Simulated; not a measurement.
Level of theory: DFT PBE, scalar-relativistic, plane waves, PAW. Settings: cutoff 420 eV, Γ-centred meshes spaced at most about 0.3 Å⁻¹, and about 0.25 Å⁻¹ or finer for metals (2π included), Gaussian smearing. No spin polarisation in the final relaxations.

All energies are static (0 K, no zero-point motion). All come from trial cells, and lower structures may exist.

Problem. These unrelaxed guesses for Ge2TeO3 are each relaxed within their symmetry. Order them by the energy at which they end, lowest first.
A.

```
CELL_PARAMETERS angstrom
5.52768 0.00000 0.00000
-2.76384 4.78711 0.00000
0.00000 0.00000 4.61283
ATOMIC_POSITIONS crystal
Ge 0.33333 0.66667 0.00000
Ge 0.66667 0.33333 0.00000
Te 0.00000 0.00000 0.50000
O 0.63798 0.00000 0.00000
O 0.00000 0.63798 0.00000
O 0.36202 0.36202 0.00000
```

B.

```
CELL_PARAMETERS angstrom
4.43570 0.00000 0.00000
-2.21785 3.84143 0.00000
0.00000 0.00000 6.67798
ATOMIC_POSITIONS crystal
Ge 0.33333 0.66667 0.50000
Ge 0.66667 0.33333 0.50000
Te 0.00000 0.00000 0.50000
O 0.33333 0.66667 0.00000
O 0.66667 0.33333 0.00000
O 0.00000 0.00000 0.00000
```

C.

```
CELL_PARAMETERS angstrom
5.40724 0.00000 0.00000
-2.70362 4.68280 0.00000
0.00000 0.00000 4.43130
ATOMIC_POSITIONS crystal
Ge 0.33333 0.66667 0.69786
Ge 0.66667 0.33333 0.30214
Te 0.00000 0.00000 0.50000
O 0.00000 0.50000 0.00000
O 0.50000 0.00000 0.00000
O 0.50000 0.50000 0.00000
```

D.

```
CELL_PARAMETERS angstrom
3.49623 0.00000 0.00000
0.00000 3.49623 0.00000
0.00000 0.00000 7.63020
ATOMIC_POSITIONS crystal
Ge 0.50000 0.00000 0.73918
Ge 0.00000 0.50000 0.26082
Te 0.50000 0.50000 0.00000
O 0.50000 0.00000 0.38228
O 0.00000 0.50000 0.61772
O 0.00000 0.00000 0.00000
```

Solution. D (ends in P-4m2, 0 meV/atom), C (ends in P-3m1, 92 meV/atom), A (ends in P6/mmm, 202 meV/atom), B (ends in P6/mmm, 262 meV/atom).

Weakly bound directions are ill-defined at this level, which has no dispersion term (P-4m2, P-3m1), and this can change margins and order among such cells. These runs have no spin–orbit coupling, which can matter for Te. Cells relaxed within their symmetry can be saddle points. Some structure types and database cells were kept out of the candidates from the start, so a known form may be missing.

Timing: 4 of the runs behind this (PBE cell relaxation; inputs of 6 atoms) needed 61 s to 4.3 min of wall time each, on one thread of Intel Xeon Platinum 8488C (Sapphire Rapids). Launch command: `dft run input.yaml --threads 1 --pin off --max-ram 2560MiB --backend cpu --events-out ev --progress --plain --runs-dir out`. The hosts were shared with other jobs. The program was a development build.
